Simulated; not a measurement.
Computed with an electronic-structure code, DFT PBE, scalar-relativistic, plane waves, PAW. Settings: cutoff 420 eV, Γ-centred meshes spaced at most about 0.3 Å⁻¹, and about 0.25 Å⁻¹ or finer for metals (2π included), Gaussian smearing. Collinear spin in cells that started with moments and kept them past the coarse steps, no spin elsewhere.

All energies are static (0 K, no zero-point motion). All come from trial cells, and lower structures may exist.

Problem. Which of these relaxed structures of TiMoSe₃ is the lowest in energy?
A.

```cif
data_structure
_symmetry_space_group_name_H-M 'Pm-3m'
_symmetry_Int_Tables_number 221
_cell_length_a 4.9289
_cell_length_b 4.9289
_cell_length_c 4.9289
_cell_angle_alpha 90.000
_cell_angle_beta 90.000
_cell_angle_gamma 90.000
_cell_volume 119.74
loop_
_atom_site_label
_atom_site_type_symbol
_atom_site_symmetry_multiplicity
_atom_site_Wyckoff_symbol
_atom_site_fract_x
_atom_site_fract_y
_atom_site_fract_z
_atom_site_occupancy
Ti1 Ti 1 a 0.00000 0.00000 0.00000 1
Mo1 Mo 1 b 0.50000 0.50000 0.50000 1
Se1 Se 3 c 0.50000 0.50000 0.00000 1
```

B.

```cif
data_structure
_symmetry_space_group_name_H-M 'P6_3/mmc'
_symmetry_Int_Tables_number 194
_cell_length_a 6.7013
_cell_length_b 6.7013
_cell_length_c 5.7820
_cell_angle_alpha 90.000
_cell_angle_beta 90.000
_cell_angle_gamma 120.000
_cell_volume 224.87
loop_
_atom_site_label
_atom_site_type_symbol
_atom_site_symmetry_multiplicity
_atom_site_Wyckoff_symbol
_atom_site_fract_x
_atom_site_fract_y
_atom_site_fract_z
_atom_site_occupancy
Ti1 Ti 2 d 0.66667 0.33333 0.25000 1
Mo1 Mo 2 a 0.00000 0.00000 0.00000 1
Se1 Se 6 h 0.18096 0.36191 0.25000 1
```

C.

```cif
data_structure
_symmetry_space_group_name_H-M 'P-6m2'
_symmetry_Int_Tables_number 187
_cell_length_a 4.0657
_cell_length_b 4.0657
_cell_length_c 7.3936
_cell_angle_alpha 90.000
_cell_angle_beta 90.000
_cell_angle_gamma 120.000
_cell_volume 105.84
loop_
_atom_site_label
_atom_site_type_symbol
_atom_site_symmetry_multiplicity
_atom_site_Wyckoff_symbol
_atom_site_fract_x
_atom_site_fract_y
_atom_site_fract_z
_atom_site_occupancy
Ti1 Ti 1 a 0.00000 0.00000 0.00000 1
Mo1 Mo 1 b 0.00000 0.00000 0.50000 1
Se1 Se 2 h 0.33333 0.66667 0.18660 1
Se2 Se 1 f 0.66667 0.33333 0.50000 1
```

D.

```cif
data_structure
_symmetry_space_group_name_H-M 'P4mm'
_symmetry_Int_Tables_number 99
_cell_length_a 4.9444
_cell_length_b 4.9444
_cell_length_c 5.9093
_cell_angle_alpha 90.000
_cell_angle_beta 90.000
_cell_angle_gamma 90.000
_cell_volume 144.47
loop_
_atom_site_label
_atom_site_type_symbol
_atom_site_symmetry_multiplicity
_atom_site_Wyckoff_symbol
_atom_site_fract_x
_atom_site_fract_y
_atom_site_fract_z
_atom_site_occupancy
Ti1 Ti 1 a 0.00000 0.00000 0.46647 1
Mo1 Mo 1 b 0.50000 0.50000 0.74174 1
Se1 Se 2 c 0.00000 0.50000 0.59716 1
Se2 Se 1 a 0.00000 0.00000 0.08750 1
```

Solution. D. It has space group P4mm (No. 99); the next, C, with space group P-6m2 (No. 187), lies 123 meV/atom higher. Largest moments: D 2.6 μB, C no spin, B 1.9 μB, A 2.1 μB. Counting Se atoms around Mo and Ti (those within 1.25 times the shortest such distance or 1.15 times the sum of covalent radii; a plus sign parts nearer from farther groups), the lowest has Ti 1+4, Mo 4 and the next has Ti 6, Mo 3.

Weakly bound directions are ill-defined at this level, which has no dispersion term (P4mm), and this can change margins and order among such cells. The magnetic state reached may not be the lowest. Cells relaxed within their symmetry can be saddle points. Some types were kept out of the candidates beforehand, so the set may lack a known form.

Timing: 4 of the runs behind this (PBE cell relaxation; inputs of 5 to 10 atoms) took 41 s to 5.7 min of wall time each, on one thread of AMD EPYC 9R45 (Zen 5). Launch command: `dft run input.yaml --threads 1 --pin off --max-ram 2560MiB --backend cpu --events-out ev --progress --plain --runs-dir out`. The hosts were shared with other jobs. The program was a development build.
